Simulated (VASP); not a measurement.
Input of a VASP 6.6.1 run:

INCAR

```
PREC = Accurate
ENCUT = 520
EDIFF = 1E-7
ISMEAR = 0
SIGMA = 0.01
LREAL = F
LASPH = T
NELM = 150
ALGO = Fast
ISIF = 2
LWAVE = F
LCHARG = T
ISPIN = 2
MAGMOM = 1 1
LORBIT = 11
GGA = PE
LELF = T
LVHAR = T
NBANDS = 17
```

File KPOINTS:

```
regular mesh
0
Gamma
  1 1 1
```

The input POSCAR:

```
O
1.0
   11.0000000000      0.0000000000      0.0000000000
    0.0000000000     11.5000000000      0.0000000000
    0.0000000000      0.0000000000     12.0000000000
O
2
Direct
    0.5000000000      0.5000000000      0.4492435240
    0.5000000000      0.5000000000      0.5507564760
```

Potentials or basis: VASP PAW PBE potentials, release 64 (O).

Run with:

```bash
$ cat potpaw_PBE.64/O/POTCAR > POTCAR
$ mpirun -np 1 vasp_gam > vasp.out
```

What does it give for the gap between the frontier levels?

2.31 eV.

What does it give for the net moment?

2.00 μB per cell.

What does it give for the largest force?

1.146 eV/Å.

What does it give for the site moments?

O +0.81 μB.

Forces in eV/Å, atoms in the order of the input:
```
O    0.000  0.000 -1.146
O    0.000  0.000  1.146
```

Caveat: the standard files for N, O and F lose accuracy on very short bonds.

Cost: the PBE single point behind this (2 atoms in its input) took 4.8 min on one MPI rank of Intel Xeon Platinum 8259CL (Skylake/Cascade Lake). The host was shared with other jobs.
